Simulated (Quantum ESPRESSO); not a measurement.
NbW:

```xyz
2
Lattice="0.0000 2.6793 2.6793 2.6793 0.0000 2.6793 2.6793 2.6793 0.0000" Properties=species:S:1:pos:R:3 pbc="T T T"
Nb    0.0000    0.0000    0.0000
W     2.6793    2.6793    2.6793
```

The cell was built by a generator and needn't be a form met in nature.

- Program: Quantum ESPRESSO 7.5
- Task: single point
- Functional: PBE
- Potentials or basis: SSSP 1.3 efficiency PBE
- Cutoff: 748 eV
- Density cutoff: 5987 eV
- k mesh: 9 × 9 × 9
- Occupations: fermi-dirac, width 0.05 eV
- Spin: no spin polarisation

On this cell: pressure 0.0 GPa; largest force zero by symmetry; band gap on the k mesh none (metal or under the smearing width).

The same run follows on a disturbed copy (atoms moved at random, drawn with an rms of 0.05 Å):

```xyz
2
Lattice="0.0000 2.6793 2.6793 2.6793 0.0000 2.6793 2.6793 2.6793 0.0000" Properties=species:S:1:pos:R:3 pbc="T T T"
Nb   -0.0117   -0.0114   -0.0289
W     2.6788    2.6770    2.6852
```

**Question.** What does the disturbed cell give?

**Answer.** The energy (extrapolated to zero smearing) moves by +5.3 meV/atom; pressure 0.1 GPa; largest force 0.553 eV/Å; band gap on the k mesh none (metal or under the smearing width).

Forces in eV/Å, atoms in the order of the input:
```
Nb   0.165  0.134  0.511
W   -0.165 -0.134 -0.511
```

Stress tensor (GPa, compression positive):
```
 0.03  0.00 -0.01
 0.00  0.02 -0.01
-0.01 -0.01  0.24
```

Timing: of two timed runs behind this (PBE single point; inputs of 2 atoms), the shorter needed 34 s of wall time and the longer 3.9 min, on one thread of Arm Neoverse V2. Launch command: `OMP_NUM_THREADS=1 pw.x -in pw.in > pw.out`. The hosts were shared with other jobs.
